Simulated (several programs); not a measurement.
SnI2 (fluorite) from semi-empirical methods to plane-wave DFT

SnI2 in the fluorite structure, relaxed with r2SCAN in the unnamed code, was computed with several methods. It is cubic, Fm-3m (No. 225); a = 7.829 Å in the conventional setting, 39.99 Å³ an atom. Around Sn lie 8 I at 3.39 Å; around I lie 4 Sn at 3.39 Å. The cell comes from a prototype generator: it can be a known phase or a hypothetical one. Spin polarisation is off.

```cif
data_structure
_symmetry_space_group_name_H-M 'Fm-3m'
_symmetry_Int_Tables_number 225
_cell_length_a 7.8288
_cell_length_b 7.8288
_cell_length_c 7.8288
_cell_angle_alpha 90.000
_cell_angle_beta 90.000
_cell_angle_gamma 90.000
_cell_volume 479.83
loop_
_atom_site_label
_atom_site_type_symbol
_atom_site_symmetry_multiplicity
_atom_site_Wyckoff_symbol
_atom_site_fract_x
_atom_site_fract_y
_atom_site_fract_z
_atom_site_occupancy
Sn1 Sn 4 a 0.00000 0.00000 0.00000 1
I1 I 8 c 0.25000 0.75000 0.75000 1
```

Gaps and times are for a single point on this cell; volume and bulk modulus come from each method's own relaxation or energy curve at fixed shape. Times are rough, from shared hosts (Arm Neoverse V1; Arm Neoverse V2; Intel Xeon 6975P-C). PM6 (MOPAC), PM7 (MOPAC), GFN1-xTB (tblite), GFN2-xTB (tblite) treat a cluster of cells at its zone centre, which samples few k points: where these miss a band edge, the gap comes out too large for that reason alone. Gaps from k meshes are read at a limited set of points (mesh, symmetry points, PBE's band edges), so each method's own least gap may be somewhat smaller. xTB and the PM methods were fitted mostly to molecules, and can miss a solid's gap by electronvolts. Minimal bases can be far off for gaps. Times of the plane-wave ladder aren't listed, since it ran on unlike processors and cards. GLLB-SC's gap includes the derivative discontinuity. G0W0 is at finite bands, cutoff and mesh. d marks a direct gap, i an indirect one (no mark: not told apart), a dash a value that wasn't computed or didn't pass its checks.

```
                               method              kind  gap (eV)  own volume (Å³/atom)  bulk modulus (GPa)  atoms computed  processor time
                               PBEsol         semilocal         –                 37.83                   –               3               –
                          PM7 (MOPAC)    semi-empirical      7.08                     –                   –         cluster               –
                    GFN1-xTB (tblite)     tight binding      1.95                     –                   –         cluster               –
                          PM6 (MOPAC)    semi-empirical      5.24                     –                   –         cluster               –
                    GFN2-xTB (tblite)     tight binding      3.77                     –                   –         cluster               –
 light PBE (260 eV and a coarse mesh)  light plane-wave    1.41 i                     –                   –               3           1.1 s
                                  LDA         semilocal    1.30 i                 36.66                   –               3               –
               PBE/single zeta (GPAW)       small basis    1.55 d                     –                   –               3               –
                                  PBE         semilocal    1.44 i                 40.48                  26               3               –
                       PBE/SZV (CP2K)       small basis    1.65 d                     –                   –               3               –
                               r2SCAN         semilocal    1.75 i                 39.99                  28               3               –
                      PBE/DZVP (CP2K)       small basis    1.41 i                 41.26                  26               3               –
                              PBE+SOC         semilocal    1.32 i                     –                   –               3               –
                       GLLB-SC (GPAW)   model potential      2.70                     –                   –               3               –
                              LC-ωPBE            hybrid    6.43 i                     –                   –               3               –
                                HSE06            hybrid    2.13 i                 39.69                   –               3               –
                                 PBE0            hybrid    2.78 i                     –                   –               3               –
                              r2SCANh            hybrid    2.23 i                     –                   –               3               –
                             DDH-PBE0            hybrid    2.07 i                     –                   –               3               –
   G0W0@LDA (140 eV screening cutoff)         many-body      2.06                     –                   –               3               –
G0W0@r2SCAN (140 eV screening cutoff)         many-body      2.27                     –                   –               3               –
                            HSE06+SOC            hybrid    1.96 i                     –                   –               3               –
   G0W0@PBE (220 eV screening cutoff)         many-body      2.16                     –                   –               3               –
 G0W0@HSE06 (140 eV screening cutoff)         many-body      2.39                     –                   –               3               –
```

Against HSE06 (2.13 eV) and with closed or daggered gaps left aside, the nearest gap at the points sampled is that of G0W0@PBE (220 eV screening cutoff) (+0.03 eV) and the farthest that of PM7 (MOPAC) (+4.95 eV). HSE06 is only a yardstick of convenience, and nearness to it can be luck.

Volumes against r2SCAN's: PBEsol -5.4 %, LDA -8.3 %, PBE +1.2 %, PBE/DZVP (CP2K) +3.2 %, HSE06 -0.7 %.

Only the rows marked +SOC include spin-orbit coupling.
